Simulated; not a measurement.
A relaxed cell of Mg₂ZnO₃ is given with its symmetry left out. The cell was found from a structure generator's guess, not taken from experiment.

Level of theory: DFT PBE, scalar-relativistic, plane waves, PAW. Cutoff 420 eV, Γ-centred mesh, Gaussian smearing, no spin polarisation.

```yaml
crystal:
  lattice:
    - [3.26636, 0.00000, 0.00000]
    - [-1.63318, 2.82875, 0.00000]
    - [0.00000, 0.00000, 7.96237]
  atoms:
    - { symbol: Mg, position: [0.00000, 0.00000, 0.00145] }
    - { symbol: Mg, position: [0.66667, 0.33333, 0.33544] }
    - { symbol: Zn, position: [0.33333, 0.66667, 0.66415] }
    - { symbol: O, position: [0.66667, 0.33333, 0.08432] }
    - { symbol: O, position: [0.33333, 0.66667, 0.41355] }
    - { symbol: O, position: [0.00000, 0.00000, 0.75110] }
```

The zero of energy is the elements' standard structures at the same level (O₂ as a molecule); no fitted shifts are applied.

Question: Find its symmetry and describe it.

Answer: P3m1 (No. 156), with Mg and Zn ordered on zinc blende sites. Conventional cell: a = 3.266 Å, c = 7.962 Å. Around Mg on its first site lie 4 O at 1.99–2.00 Å; Mg on its second site is surrounded by 4 O at 1.99–2.00 Å; around Zn lie 4 O at 2.00–2.01 Å; O on its first site has 4 Mg at 2.00 Å; 2 more sites not described.

Question: How far does it lie from the elements in energy?

Answer: −2.202 eV/atom.

Question: Is it a metal?

Answer: No, the gap on the 12×12×4 mesh is 1.91 eV.

The last run used a 12×12×4 mesh (in the run's order of axes) for its 6-atom cell and Gaussian smearing of 0.02 eV. Kohn–Sham gaps at this level usually fall short of measured ones. Symmetry constrained the relaxation, so the result can be a saddle point. Another cell of Mg2ZnO3 relaxed alike, in Immm, lies 17 meV/atom lower, so this cell isn't the stable form at this level.

Wall-clock times with 6 atoms in the input, where recorded: PBE single point, 1.9 s; PBE cell relaxation (2 runs), 32 to 47 s each. They ran on one thread of Intel Xeon 6975P-C (Granite Rapids). Launch command: `dft run input.yaml --threads 1 --pin off --max-ram 2560MiB --backend cpu --events-out ev --progress --plain --runs-dir out`. Each time covers all that its run computed. The hosts were shared, and the program was a development build.
